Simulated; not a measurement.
Method: DFT PBE, scalar-relativistic, plane waves, PAW. Settings: cutoff 420 eV, Γ-centred meshes spaced at most about 0.3 Å⁻¹, and about 0.25 Å⁻¹ or finer for metals (2π included), Gaussian smearing. No spin polarisation.

Energies over the elements count from the elements' standard structures at the same level (O₂ as a molecule), with no fitted energy shifts.

These are static total energies at zero pressure. Only the structures computed here compete, so a lower one can exist. No dispersion correction is applied, so the spacing and binding between layers, chains or molecules are poorly described. Spin–orbit coupling, which can matter for Te, is left out. An odd number of electrons in the primitive cell allows no gap without spin; a larger cell or a magnetic state could open one. The reference form of Te is held partly by dispersion forces, which this level lacks.

A search for GaTe₃O₂ gave 5 distinct relaxed structures. Coordination counts O or Te atoms around Ga (for each partner element, those within 1.25 times its shortest distance or 1.15 times the sum of covalent radii, where it is the nearest in units of that sum or under 1.3; the shortest distance is added where it exceeds 1.18 times the sum of covalent radii). Cells relaxed within their symmetry can be saddle points.

Task: What is the best candidate for GaTe₃O₂?

Result: The one with space group R-3m (No. 166), reached from: random cell. It has a = 3.208 Å, c = 38.329 Å, 19.0 Å³/atom, no gap on the mesh. Around Ga lie 6 O at 2.09 Å; around Te on a site of symmetry 3m lie 1 O at 2.38 Å, 6 Te at 3.21 Å and 3 Te at 3.56 Å; Te on a site of symmetry -3m is surrounded by 6 Te at 3.21 Å and 6 Te at 3.56 Å; around O lie 3 Ga at 2.09 Å, 1 Te at 2.38 Å and 3 O at 2.68 Å. Its energy over the elements is −0.52 eV/atom. Whether it is stable depends on the other phases of the system, which aren't compared here. An observed structure of this formula, if there is one, may be missing.

Space group R-3m:H (No. 166). a = 3.208 Å, b = 3.208 Å, c = 38.329 Å, α = 90.00°, β = 90.00°, γ = 120.00°
```json
{"atom": "Ga", "site": "3b", "symmetry": "-3m", "x": "0.3333", "y": "0.6667", "z": "0.1667"}
{"atom": "Te", "site": "6c", "symmetry": "3m", "x": "0.6667", "y": "0.3333", "z": "0.0793"}
{"atom": "Te", "site": "3a", "symmetry": "-3m", "x": "0.0000", "y": "0.0000", "z": "0.0000"}
{"atom": "O", "site": "6c", "symmetry": "3m", "x": "0.0000", "y": "0.0000", "z": "0.1919"}
```

Task: How much higher is the P6/mmm structure with 21.7 Å³/atom and coordination Ga 12 from 3.9 Å (reached from: random cell)?

Result: 0.67 eV/atom. It has no gap on its mesh. It holds Te–Te chains (shortest 2.95 Å).

Task: How much higher is the P4/mmm structure with 22.1 Å³/atom and coordination Ga 2 from 2.6 Å (reached from: MgSc3Ru2 type (P4/mmm))?

Result: 0.49 eV/atom. It has no gap on its mesh.
